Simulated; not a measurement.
Level of theory: DFT PBE, scalar-relativistic, plane waves, PAW. All cells share a 420 eV cutoff and Γ-centred k meshes spaced at most about 0.3 Å⁻¹ (about 0.25 or finer for metals, 2π included). No spin polarisation.

All energies are static (0 K, no zero-point motion).

Problem. Order these relaxed structures of Cs2Zr2Ru by energy, lowest first, with the energy over the lowest of them.
A.

```
Cs Zr Ru
1.0
     4.40401    0.00000    0.00000
     0.00000    4.40401    0.00000
     0.00000    0.00000   12.00462
Cs Zr Ru
2 2 1
Cartesian
  2.2020 2.2020 5.7704
  0.0000 0.0000 0.9938
  2.2020 0.0000 9.4219
  0.0000 2.2020 9.4219
  2.2020 2.2020 10.7994
```

B.

```
Cs Zr Ru
1.0
     4.17980    0.00000    0.00000
    -0.00036    7.05154    0.00000
    -0.06287   -2.59581   14.99230
Cs Zr Ru
4 4 2
Cartesian
  3.1038 -0.8505 11.2226
  1.0083 2.6944 13.1530
  1.0127 5.3063 3.7697
  3.1082 1.7613 1.8393
  3.1033 -0.2792 6.7615
  1.0134 2.2815 6.2371
  1.0133 4.7349 8.2308
  3.1032 2.1742 8.7552
  3.1032 3.9402 6.8605
  1.0134 0.5155 8.1318
```

Solution. B (0 meV/atom), A (263 meV/atom). Forms: B P-1; A P4mm. Counting all near atoms (those within 1.25 times the shortest distance at each site; a plus sign parts nearer from farther groups; a slash parts the counts of unlike sites): B has Cs 8/13, Zr 3+1/3+3, Ru 6; A has Cs 8+1/4+8, Zr 2+4, Ru 4. Origin: A, invented; B, invented, then shaken at random and relaxed again. Even the lowest of the cells shown lies +0.19 eV/atom against the elements.

Cells relaxed within their symmetry can be saddle points. Some candidate types were left out of the draw beforehand, so a known form may be missing.
